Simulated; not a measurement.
Method: DFT PBE, scalar-relativistic, plane waves, PAW. Settings: cutoff 420 eV, Γ-centred meshes spaced at most about 0.3 Å⁻¹, and about 0.25 Å⁻¹ or finer for metals (2π included), Gaussian smearing. No spin polarisation.

Each guess is relaxed in cell and atoms at zero pressure, on a coarse mesh first where it starts far from rest and then on a converged one. The steps can't lower the symmetry of the start, but it can rise. Energies are static (0 K, no zero-point motion).

Two unrelaxed guesses for SnS₄:

A.

```
CELL_PARAMETERS angstrom
4.70276 0.00000 0.00000
-2.35138 4.07271 0.00000
0.00000 0.00000 7.64645
ATOMIC_POSITIONS crystal
Sn 0.00000 0.00000 0.50000
S 0.50000 0.00000 0.50000
S 0.00000 0.50000 0.50000
S 0.50000 0.50000 0.50000
S 0.00000 0.00000 0.00000
```

B.

```
CELL_PARAMETERS angstrom
0.00000 4.33864 4.33864
4.33864 0.00000 4.33864
4.33864 4.33864 0.00000
ATOMIC_POSITIONS crystal
Sn 0.00000 0.00000 0.00000
S 0.64000 0.12000 0.12000
S 0.12000 0.12000 0.12000
S 0.12000 0.64000 0.12000
S 0.12000 0.12000 0.64000
```

Problem. Which guess leads to the lower structure, and by how much?

Solution. A ends lower, by 64 meV/atom. A: P6/mmm at 29.3 Å³/atom → P6/mmm at 26.0 Å³/atom; B: F-43m at 32.7 Å³/atom → F-43m at 43.4 Å³/atom. Counting S atoms around Sn (those within 1.25 times the shortest such distance or 1.15 times the sum of covalent radii, 1.27 where that leaves under three), the end of A has Sn 8 and the end of B has Sn 4. End of A. Conventional cell: a = 5.465 Å, c = 5.029 Å. Sn is surrounded by 2 S at 2.51 Å and 6 S at 2.73 Å; around S on a site of symmetry mmm lie 2 Sn at 2.73 Å and 4 S at 2.73 Å; S on a site of symmetry 6/mmm is surrounded by 2 Sn at 2.51 Å. End of B. Conventional cell: a = 9.537 Å. Sn is surrounded by 4 S at 2.46 Å; S is surrounded by 1 Sn at 2.46 Å and 3 S at 2.72 Å.

Ends held by symmetry can be saddle points. Neither end is the lowest form computed: that has space group R-3m (No. 166) and lies 0.62 eV/atom below the better end. Even the lowest of the cells shown lies +0.65 eV/atom against the elements. No dispersion correction is applied, so the spacing and binding between layers, chains or molecules are poorly described (F-43m), and this can change margins and order among such cells. Some candidate types were left out of the draw beforehand, so a known form may be missing.
